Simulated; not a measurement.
An ordered 4-atom cell of MgHgSe2 on the zincblende lattice (P-4m2), relaxed with r2SCAN. It is tetragonal, P-4m2 (No. 115); a = 4.314 Å, c = 5.985 Å in the conventional setting, 27.85 Å³ an atom. Around Mg lie 4 Se at 2.58 Å; around Se lie 2 Mg at 2.58 Å and 2 Hg at 2.68 Å; around Hg lie 4 Se at 2.68 Å.

```yaml
crystal:
  lattice:
    - [4.31386, 0.00000, 0.00000]
    - [0.00000, 4.31386, 0.00000]
    - [0.00000, 0.00000, 5.98545]
  atoms:
    - { symbol: Mg, position: [0.00000, 0.00000, 0.00000] }
    - { symbol: Se, position: [0.00000, 0.50000, 0.23548] }
    - { symbol: Hg, position: [0.50000, 0.50000, 0.50000] }
    - { symbol: Se, position: [0.50000, 0.00000, 0.76452] }
```

The questions ask for values computed with a PAW code on this geometry. The cell comes from a prototype generator: it can be a known phase or a hypothetical one. No magnetic order is allowed.

(1) What gap does PBE give, and where are the band edges?

(2) How does the gap change from PBE to PBE+SOC (6×6×4)?

(3) What does HSE06 give for the gap (4×4×4 mesh)?

(4) Order these levels by the gap that they give, smallest first.
A. r2SCAN
B. PBE
C. PBE0
D. HSE06

(5) What are ε∞ and the Born charges with r2SCAN?

Answers

(1) PBE gives a direct gap of 0.63 eV at Γ.

(2) PBE+SOC gives a direct gap of 0.53 eV at Γ. The gap differs by -0.10 eV from PBE's.

(3) The HSE06 gap is direct at Γ: 1.48 eV. The gap differs by +0.85 eV from PBE's.

(4) B (0.63 eV), A (1.03 eV), D (1.48 eV), C (2.11 eV).

(5) The clamped-ion dielectric constant comes out as 6.94 along x and y, 6.43 along z. Born charges, averaged over directions: Mg +1.92, Se -2.31, Hg +2.71 e.

Only the levels marked +SOC include spin-orbit coupling.

The meshes of the hybrids are coarse, so their gaps aren't converged to the digits shown.

Run times: 8 timed runs behind this (inputs of 4 atoms) took 15 s to 4.9 min of wall time each (median 50 s), on 2 threads of Arm Neoverse V1. For example: PBE band structure, 15 s; r2SCAN single point, 15 s; PBE relaxation, 29 s; r2SCAN relaxation, 54 s; HSE06 single point, 2.1 min; PBE0 single point, 2.3 min. Launch command: `dft run input.yaml --threads 2 --pin off --max-ram 2211MiB --backend cpu --events-out ev --progress --plain --runs-dir out`. Each time covers all that its run computed. The hosts were shared, and the program was a development build.
